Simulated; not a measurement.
## Structure optimisation: sodium, omega (AlB2-type)

Computed with DFT, revPBE, plane waves (420 eV) with PAW, scalar-relativistic. The PAW files were generated under PBE, with cores re-solved for the functional.

k-point mesh 6×6×9, Fermi-Dirac smearing 0.1 eV, no spin polarisation. Cell and atoms relax.

Starting structure:

```yaml
crystal:
  lattice:
    - [5.9730126002, 0.0, 0.0]
    - [-2.9865063001, 5.1727806489, 0.0]
    - [0.0, 0.0, 3.6614567239]
  atoms:
    - { symbol: Na, position: [0.0, 0.0, 0.0] }
    - { symbol: Na, position: [0.3333333333, 0.6666666667, 0.5] }
    - { symbol: Na, position: [0.6666666667, 0.3333333333, 0.5] }
hamiltonian:
  xc: revpbe
  pseudopotentials:
    kind: paw
    paw:
      Na: "pseudopotentials/Na.paw"
basis:
  ecutwfc: 420
  fft_grid_basis: typed
kpoints:
  mp_grid: { grid: [6, 6, 9], shift: [0, 0, 0] }
magnetization:
  spin_polarized: false
scf:
  occupations: { method: fermi_dirac, width: 0.1 }
relax:
  max_steps: 60
  f_tol: 0.01
  cell: {}
output:
  write_density: true
  write_potential: true
  elf: true
  volumetric_format: npy
```

What cell does the relaxation end in?

P6/mmm with a = 6.140 Å, c = 3.641 Å (c/a = 0.593); 39.63 Å³ per atom against 37.71 at the start (5.1 %).

How much energy does the relaxation gain?

3.8 meV per atom.

Path of the relaxation (the plane waves are chosen anew near the end, which can shift the energy a little):

```tsv
step	E − E(final) (meV/atom)	V (Å³/atom)	P (GPa)	max force (eV/Å)
0	3.83	37.709	0.40	0.000
1	2.42	38.120	0.31	0.000
2	0.01	39.631	0.02	0.000
3	0.00	39.631	0.02	0.000
```

Run time: the revPBE relaxation behind this (3 atoms in its input) took 6.7 s (wall time) on 2 threads of Arm Neoverse V1. Launch command: `dft run input.yaml --threads 2 --pin off --max-ram 5120MiB --backend cpu --events-out ev --progress --plain --runs-dir out`. The host was shared, and the program was a development build.
